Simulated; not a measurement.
BeTe (zincblende), relaxed with r2SCAN in a PAW code. The symmetry is F-43m (No. 216, cubic); a = 5.657 Å in the conventional setting, 22.63 Å³ an atom. Around Be lie 4 Te at 2.45 Å; around Te lie 4 Be at 2.45 Å.

The axes x, y and z are those of this cell:
```xyz
2
Lattice="0.0000 2.8286 2.8286 2.8286 0.0000 2.8286 2.8286 2.8286 0.0000" Properties=species:S:1:pos:R:3 pbc="T T T"
Be    0.0000    0.0000    0.0000
Te    1.4143    1.4143    1.4143
```

Unstrained: PBE gives an indirect gap of 2.020 eV, from Γ to X; the least direct gap is 3.639 eV at Γ. The r2SCAN gap is indirect, 2.375 eV (Γ to X), below the direct gap of 4.040 eV at Γ. HSE06 gives an indirect gap of 2.695 eV, from Γ to X; the least direct gap is 4.482 eV at Γ. Meshes: PBE 8×8×8, r2SCAN 8×8×8, HSE06 6×6×6. Strains are changes of length per length, and xy shears are angles. After each strain the atoms were relaxed again with r2SCAN within the symmetry that the strain leaves, so tilts or polar shifts that break it weren't tested; points keep the names that they have in the unstrained zone. No spin polarisation and no zero-point or thermal motion.

Task: Apply xy shear, engineering strain (angle) +5.8 %. How far does the gap move, against the unstrained cell?

Result: PBE: the gap goes from 2.020 to 1.621 eV (-0.399 eV); with r2SCAN the top three valence levels at Γ, degenerate before, become 1+1+1 from the top over 454 meV. r2SCAN: the gap goes from 2.375 to 1.937 eV (-0.438 eV). HSE06: the gap goes from 2.695 to 2.276 eV (-0.419 eV). The r2SCAN energy rises by 12.5 meV an atom.

Task: Estimate what uniaxial +4.02 % along x, other directions held does to the gap.

Result: PBE: the gap goes from 2.020 to 1.958 eV (-0.062 eV); with r2SCAN the top three valence levels at Γ, degenerate before, become 2+1 from the top over 225 meV. r2SCAN: the gap goes from 2.375 to 2.307 eV (-0.068 eV). HSE06: the gap goes from 2.695 to 2.630 eV (-0.065 eV). The r2SCAN energy rises by 11.2 meV an atom.

Task: Apply biaxial +4.62 % in x and y, z held. How far does the gap move, against the unstrained cell?

Result: PBE: the gap goes from 2.020 to 1.916 eV (-0.104 eV); with r2SCAN the top three valence levels at Γ, degenerate before, become 1+2 from the top over 210 meV. r2SCAN: the gap goes from 2.375 to 2.258 eV (-0.117 eV). HSE06: the gap goes from 2.695 to 2.587 eV (-0.108 eV). The r2SCAN energy rises by 38.1 meV an atom.

No spin-orbit coupling is included; it can move band edges with weight on the heavy atoms by tenths of an eV.

The meshes of the hybrids are coarse, so their gaps aren't converged to the digits shown.

The splittings at Γ are without spin-orbit coupling, which regroups them where it is of like size or larger.

Wall-clock times with 2 atoms in the input: PBE single point (4 runs), 1.4 to 2 s each; r2SCAN single point (4 runs), 2.8 to 4.8 s each; HSE06 single point (4 runs), 36 to 55 s each. They ran on 4 threads of Arm Neoverse N1 (where recorded). Launch command of the longest: `dft run input.yaml --threads 4 --pin off --max-ram 4608MiB --backend cpu --events-out ev --progress --plain --runs-dir out`. Each time covers all that its run computed. Some hosts were shared, so the times are rough. The program was a development build.
